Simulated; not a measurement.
The calculation used DFT PBE, scalar-relativistic, plane waves, PAW. Plane waves to 420 eV, a 6×6×2 mesh through Γ for the 8-atom cell and 0.02 eV Gaussian smearing; no spin polarisation.

Formation energies are uncorrected and count from the elements' standard states at the same level.

Q: Propose a candidate for a tetragonal semiconductor that holds Cd and 2 more elements, with a gap near 2.5 eV, a formation energy near −1.24 eV/atom and a density near 2.73 g/cm³, in a cell of 8 atoms.

A: Mg3CdS4, space group P-4m2 (No. 115). Mg on a site of symmetry 2mm is surrounded by 4 S at 2.47 Å; around Mg on a site of symmetry -4m2 lie 4 S at 2.47 Å; around Cd lie 4 S at 2.56 Å; around S on its first site lie 2 Mg at 2.47 Å and 2 Cd at 2.56 Å; 1 more site not described.

```
Mg Cd S
1.0
     4.07694    0.00000    0.00000
     0.00000    4.07694    0.00000
     0.00000    0.00000   11.45996
Mg Cd S
3 1 4
Cartesian
  0.0000 0.0000 8.5310
  0.0000 0.0000 2.9290
  2.0385 2.0385 5.7300
  2.0385 2.0385 0.0000
  2.0385 0.0000 1.5417
  0.0000 2.0385 4.3295
  2.0385 0.0000 7.1304
  0.0000 2.0385 9.9182
```

* Volume per atom: 23.81 Å³
* Density: 2.73 g/cm³
* Energy over the elements: −1.235 eV/atom
* Gap on the 6×6×2 mesh of the 8-atom cell: 2.53 eV

The structure comes from a generated guess, relaxed at this level; another structure or a mixture of phases may lie lower. Other answers may fit too; this one was computed.

Kohn–Sham gaps at this level usually fall short of measured ones. The reference form of S is held partly by dispersion forces, which this level lacks. A later test with randomly moved atoms came back to the same energy, though modes that don't fit the test's cell weren't probed.

Wall times with 8 atoms in the input, where recorded: PBE single point, 3.1 s; PBE cell relaxation (2 runs), 14 to 26 s each. They ran on one thread of Intel Xeon 6975P-C (Granite Rapids). Launch command: `dft run input.yaml --threads 1 --pin off --max-ram 2560MiB --backend cpu --events-out ev --progress --plain --runs-dir out`. The times give a sense of scale, and aren't a controlled comparison. The hosts were shared, and the program was a development build.
